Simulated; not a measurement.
Theory: DFT PBE, scalar-relativistic, plane waves, PAW. Settings: cutoff 420 eV, Γ-centred meshes spaced at most about 0.3 Å⁻¹, and about 0.25 Å⁻¹ or finer for metals (2π included), Gaussian smearing. No spin polarisation.

Temperature and zero-point effects are left out.

Question: Order these relaxed structures of Ti2SiSe2 by energy, lowest first, with the energy over the lowest of them.
A.

```cif
data_structure
_symmetry_space_group_name_H-M 'P6/mmm'
_symmetry_Int_Tables_number 191
_cell_length_a 4.0994
_cell_length_b 4.0994
_cell_length_c 8.4226
_cell_angle_alpha 90.000
_cell_angle_beta 90.000
_cell_angle_gamma 120.000
_cell_volume 122.58
loop_
_atom_site_label
_atom_site_type_symbol
_atom_site_symmetry_multiplicity
_atom_site_Wyckoff_symbol
_atom_site_fract_x
_atom_site_fract_y
_atom_site_fract_z
_atom_site_occupancy
Ti1 Ti 2 d 0.33333 0.66667 0.50000 1
Si1 Si 1 a 0.00000 0.00000 0.00000 1
Se1 Se 2 e 0.00000 0.00000 0.68278 1
```

B.

```cif
data_structure
_symmetry_space_group_name_H-M 'P4/mbm'
_symmetry_Int_Tables_number 127
_cell_length_a 7.3638
_cell_length_b 7.3638
_cell_length_c 3.1660
_cell_angle_alpha 90.000
_cell_angle_beta 90.000
_cell_angle_gamma 90.000
_cell_volume 171.68
loop_
_atom_site_label
_atom_site_type_symbol
_atom_site_symmetry_multiplicity
_atom_site_Wyckoff_symbol
_atom_site_fract_x
_atom_site_fract_y
_atom_site_fract_z
_atom_site_occupancy
Ti1 Ti 4 h 0.84523 0.34523 0.50000 1
Si1 Si 2 a 0.00000 0.00000 0.00000 1
Se1 Se 4 g 0.14107 0.35893 0.00000 1
```

Answer: B (0 meV/atom), A (679 meV/atom). Forms: B P4/mbm; A P6/mmm. Counting Se or Si atoms around Ti (for each partner element, those within 1.25 times its shortest distance or 1.15 times the sum of covalent radii, where it is the nearest in units of that sum or under 1.3; a plus sign parts groups by distance over the sum of covalent radii): B has Ti 6+4; A has Ti 6. Both come from invented guesses.

Cells relaxed within their symmetry can be saddle points. Some types were kept out of the candidates beforehand, so the set may lack a known form.
